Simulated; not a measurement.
Input

```yaml
crystal:
  lattice:
    - [2.7108907633, 0.0, 0.0]
    - [0.0, 2.7108907633, 0.0]
    - [0.0, 0.0, 2.7108907633]
  atoms:
    - { symbol: As, position: [0.0, 0.0, 0.0] }
hamiltonian:
  xc: revpbe
  pseudopotentials:
    kind: paw
    paw:
      As: "pseudopotentials/As.paw"
basis:
  ecutwfc: 420
  fft_grid_basis: typed
kpoints:
  mp_grid: { grid: [13, 13, 13], shift: [0, 0, 0] }
magnetization:
  spin_polarized: false
scf:
  occupations: { method: fermi_dirac, width: 0.1 }
  lower_state_search: "off"
output:
  stress: true
  write_density: true
  write_potential: true
  elf: true
  volumetric_format: npy
```

Output

```
Engine: dft, x86_64-unknown-linux-gnu
Pseudopotentials: kind: paw
Pseudopotential: As, paw, valence charge 15, recommended cutoff 420 eV (normal) 
Functional definition: revPBE
  parameter kappa = 1.245
  parameter beta = 0.06672455060314922
  exchange = pbe_x(kappa = kappa, mu = beta*pi^2/3)
  correlation = pbe_c(beta = beta)
Crystal: 1 atoms, lattice volume = 19.922 Å³
Basis set: ecut = 420 eV, 389 PW (Γ)
Bands: 12, of which v1, the nominal top of the filled ones, is band 8 counted from 1 (7 counted from 0)
Symmetry: 48 space group operations
Space group: Pm-3m (ITA 221), of the structure as read, at distance tolerance 2.7e-5 Å
k-points: 84 of 2197
Non-local potential: As, projectors of the file, l = 0: 2, l = 1: 2, l = 2: 3, l = 3: 1
PAW form: soft (Blöchl's): semilocal exchange-correlation on the pseudo side does not see the compensation charge
PAW frozen core: As, regenerated for the run's functional, and the local potential with it (the file was generated under x = pbe(κ = 0.804, μ = 0.2195149727645171), c = pbe(β = 0.06672455060314922))
PAW one-centre angular grid: As, 590 points (default); XC on 64 Gauss nodes
Initial density: superposition of atomic densities (neutral atoms: chi_scale 0, normalization atom), corrected by the library's trained network
Initial wavefunctions: pseudopotential atomic-orbital guess
Functional: x = revpbe(κ = 1.245, μ = 0.2195149727645171), c = pbe(β = 0.06672455060314922)
SCF iter   1: F=—  HF=-4860.179384 eV  |F-HF|=—  |Δ(HF+E_count)|=         —  Δρ=1.26e-3  dr2=1.14e-4  ethr=1.77e-3  ⟨swp⟩=5.2  Hψ=6037  notcnv=0
SCF iter   2: F=—  HF=-4860.179326 eV  |F-HF|=—  |Δ(HF+E_count)|=   5.85e-5  Δρ=8.09e-4  dr2=5.44e-5  ethr=7.61e-7  ⟨swp⟩=2.0  Hψ=2308  notcnv=0
SCF iter   3: F=—  HF=-4860.179393 eV  |F-HF|=—  |Δ(HF+E_count)|=   6.76e-5  Δρ=3.42e-4  dr2=1.09e-5  ethr=3.63e-7  ⟨swp⟩=2.1  Hψ=1166  notcnv=0
SCF iter   4: F=—  HF=-4860.179413 eV  |F-HF|=—  |Δ(HF+E_count)|=   1.92e-5  Δρ=2.53e-5  dr2=1.56e-7  ethr=7.24e-8  ⟨swp⟩=2.0  Hψ=1195  notcnv=0
iter 5 did not close the SCF: its close was put off for the readings that it lacked (scf_convergence_deferred on its scf_iter line)
SCF iter   5: F=-4860.179413 eV  HF=-4860.179413 eV  |F-HF|=1.45e-8  |Δ(HF+E_count)|=   4.66e-8  Δρ=7.40e-6  dr2=1.27e-8  ethr=1.04e-9  ⟨swp⟩=2.9  Hψ=1564  notcnv=0
SCF iter   6: F=-4860.179413 eV  HF=-4860.179413 eV  |F-HF|=4.17e-10  |Δ(HF+E_count)|=   8.11e-9  Δρ=1.22e-6  dr2=3.02e-10  ethr=8.47e-11  ⟨swp⟩=4.9  Hψ=5040  notcnv=0
SCF 1 converged in 6 iterations: F = -4860.179413 eV  dr2 = 3.02e-10
SCF converged after 6 iterations
Free energy (F): -4860.179413 eV
Harris-Foulkes:  -4860.179413 eV  (|F-HF|=4.17e-10)
Internal energy: -4860.170327 eV  (E = F + TS)
E sigma→0 (E₀):  -4860.174870 eV
Entropy (-TS):   -0.009085 eV (-9.085 meV/atom)
Fermi energy:    11.737766 eV
--- Per-component energies (eV) ---
  E_band       = -215.732292
  E_kinetic    = 102.424298
  E_local      = -1553.331462  (includes V_loc(G=0)·N_el)
  E_nonlocal   = -671.680488
  E_hartree    = 875.978637
  E_xc         = -79.319990
  E_vxc        = -79.276939  (∫ρ·V_xc dr)
  E_paw        = -1838.575424  (= ΣΔE_a)
  E_vpaw       = 234.174206  (= ΣTr[D̂ρ^β])
  E_aug_tail   = 0.000007  (compensation charges beyond the density's cutoff)
  E_ewald      = -1695.497590
  E_core_change = -0.168315  (= ΣΔE_core)
  E_smearing   = -0.009085  (= −TS)
  E_closure    = -0.000000  (closes the sum)
  Σ components = -4860.179413   (vs F -4860.179413, Δ=0.00e0)
--- Stress (GPa, compression-positive) ---
        3.004681       0.000000       0.000000
       -0.000000       3.004681       0.000000
        0.000000       0.000000       3.004681
  P = ⅓ Tr σ = 3.0047 GPa (30.047 kbar)
--- Band table (eV; the first three rows and the last of 84) ---
  k-point 0: bands = ["-24.3876", "-24.3876", "-24.2876", "-24.2876", "-24.2876", "-3.2641", "15.7733", "15.7733", "15.7733", "20.1934", "20.1934", "22.1949"]
  k-point 1: bands = ["-24.3874", "-24.3825", "-24.2891", "-24.2891", "-24.2875", "-3.1557", "14.4150", "15.8688", "15.8688", "20.2925", "21.1361", "22.9144"]
  k-point 2: bands = ["-24.3868", "-24.3684", "-24.2932", "-24.2932", "-24.2872", "-2.8338", "12.0934", "16.1475", "16.1475", "20.5861", "21.8656", "25.3830"]
  k-point 83: bands = ["-24.3412", "-24.3411", "-24.3411", "-24.2478", "-24.2478", "6.2586", "9.8292", "9.8292", "10.0798", "17.5850", "17.7882", "17.7882"]
```

Cost: the revPBE equation of state behind this needed 0.54 s (wall time) on 2 threads (processor not recorded). The program was a development build.
